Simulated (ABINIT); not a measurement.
**CoP in ABINIT: the effect of functional**

CoP:

```
CELL_PARAMETERS angstrom
2.73911 0.00000 0.00000
0.00000 2.73911 0.00000
0.00000 0.00000 2.96042
ATOMIC_POSITIONS crystal
Co 0.00000 0.00000 0.00000
P 0.50000 0.50000 0.50000
```

The cell was built by a generator and needn't be a form met in nature.

Alike in all runs:

| Item | Value |
| --- | --- |
| Program | ABINIT 10.8.3 (patched build) |
| Task | band structure |
| Potentials or basis | JTH PAW PBE v2.0 |
| Cutoff | 844 eV |
| k mesh | 8 × 8 × 7 |
| Occupations | fermi-dirac, width 0.05 eV |
| Spin | collinear spin, ferromagnetic start |
| Starting moments | [2.0, 0.0] μB |

```tsv
functional	pressure (GPa)	moment (μB)
LDA	-11.1	0.29
PBEsol	-7.2	0.40
BLYP	?	?
```

**Question.** What does the run with functional BLYP give?

**Answer.** Pressure 13.5 GPa; moment 0.30 μB.

Caveats: the PAW data sets were made with another functional, which shifts forces and pressure a little; a cell with one magnetic atom can't hold antiferromagnetic order, which such compounds often take (some runs).

Wall time of the runs with 2 atoms in the input: LDA band structure, 2 min; BLYP band structure, 2.4 min; PBEsol band structure, 2.4 min. They ran on one thread of Arm Neoverse V2. Launch command: `abinit run.abi > log 2>&1`. The times give a sense of scale, and aren't a controlled comparison. The hosts were shared, so the times are rough.
